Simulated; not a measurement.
Computed properties of SnCl2 (1T monolayer)

All numbers come from a plane-wave code. Note: simulated data, non-magnetic, for a generated structure that need not be the stable one.

The cell is a free-standing 1T monolayer of SnCl2; cell and atoms were relaxed with r2SCAN. In-plane lattice: a = 4.257 Å, b = 4.257 Å, γ = 120.0°; thickness between the outer nuclei 2.97 Å. Sn has 6 Cl at 2.87 Å; Cl has 3 Sn at 2.87 Å.

```
Sn Cl
1.0
     4.25680    0.00000    0.00000
    -2.12840    3.68650    0.00000
     0.00000    0.00000   29.48493
Sn Cl
1 2
Direct
  0.00000 0.00000 0.30524
  0.33333 0.66667 0.35558
  0.66667 0.33333 0.25490
```
The sheet repeats along a and b alone.

Gaps on the r2SCAN cell, each the least over its mesh and the special points:

| level | k mesh | gap (eV) | kind | edges | least direct gap (eV) |
| --- | --- | --- | --- | --- | --- |
| LDA | 12×12×1 | 2.17 | indirect | K → Γ | 2.98 |
| PBE | 12×12×1 | 2.35 | indirect | K → Γ | 3.15 |
| PBE+SOC | 12×12×1 | 2.30 | indirect | K → Γ | 3.10 |
| r2SCAN | 12×12×1 | 2.64 | indirect | K → Γ | 3.46 |
| r2SCANh | 6×6×1 | 3.20 | indirect | K → Γ | 4.06 |
| HSE06 | 6×6×1 | 3.18 | indirect | K → Γ | 4.05 |
| HSE06+SOC | 6×6×1 | 3.13 | indirect | K → Γ | 4.00 |
| PBE0 | 6×6×1 | 3.89 | indirect | K → Γ | 4.77 |
| Hartree-Fock | 6×6×1 | 8.76 | indirect | K → Γ | 9.83 |

PBE: smearing of 0.02 eV; the others have fixed occupations.
Wave cutoffs: 420 eV, 500 eV (r2SCAN, r2SCANh).

The HSE06 gap is indirect, 3.18 eV (K to Γ), below the direct gap of 4.05 eV at Γ. Spin-orbit coupling changes the PBE gap by -0.05 eV, to 2.30 eV. Spin-orbit coupling changes the HSE06 gap by -0.05 eV, to 3.13 eV.

r2SCAN covers 35 % of the step from PBE to HSE06. Spin-orbit coupling moves the least or the direct gap by up to 0.05 eV, so it can be left out where a tenth of an eV counts. All these functionals give a gap of the same kind, indirect.

Only the levels marked +SOC include spin-orbit coupling.

The meshes of the hybrids are coarse, so their gaps aren't converged to the digits shown.

Time and hardware: 11 timed runs behind this (inputs of 3 atoms) took 4.7 to 64 s of wall time each (median 28 s), on 2 threads of AMD EPYC 7R13 (Zen 3), plus one NVIDIA H100 GPU for 8 of the runs. Among them: LDA single point, 4.7 s on 2 threads; PBE band structure, 6.5 s on 2 threads; PBE0 single point, 26 s on one NVIDIA H100 GPU, with 2 threads; r2SCAN relaxation, 28 s on one NVIDIA H100 GPU, with 2 threads; HSE06 single point, 48 s on one NVIDIA H100 GPU, with 2 threads; r2SCANh single point, 58 s on one NVIDIA H100 GPU, with 2 threads. Each time covers all that its run computed. The hosts were shared, so the times are rough. The program was a development build.
